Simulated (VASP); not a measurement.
# VASP inputs for PbI$_{2}$ (fluorite)

INCAR

```
EDIFF = 1E-7
LCHARG = .FALSE.
LASPH = .TRUE.
SIGMA = 0.02
GGA = PE
IBRION = 2
NELM = 120
ENCUT = 600
ISMEAR = -1
LWAVE = .FALSE.
NSW = 40
ISIF = 3
PREC = Accurate
EDIFFG = -5E-3
NBANDS = 21
LREAL = .FALSE.
```

KPOINTS

```
KPOINTS created by Atomic Simulation Environment
0
Gamma
6 6 6
0 0 0
```

POSCAR

```
Pb I
 1.0000000000000000
     0.0000000000000000    3.6063609754999999    3.6063609754999999
     3.6063609754999999    0.0000000000000000    3.6063609754999999
     3.6063609754999999    3.6063609754999999    0.0000000000000000
 Pb  I
   1   2
Cartesian
  0.0000000000000000  0.0000000000000000  0.0000000000000000
  1.8031804877499999  1.8031804877499999  1.8031804877499999
  5.4095414632500001  5.4095414632500001  5.4095414632500001
```

VASP ran with the recommended PBE PAW datasets (28 valence electrons in the cell).

Problem. Estimate the main results of this run.

Solution. relaxed cell vector lengths 5.632, 5.632, 5.632 Å; relaxed cell volume 126.31 Å³.

The PBE relaxation behind this (3 atoms in its input) took 30 s of wall time on one MPI rank of Intel Xeon 6975P-C. Launch command: `mpirun -np 1 vasp_std`. The host was shared with other jobs.
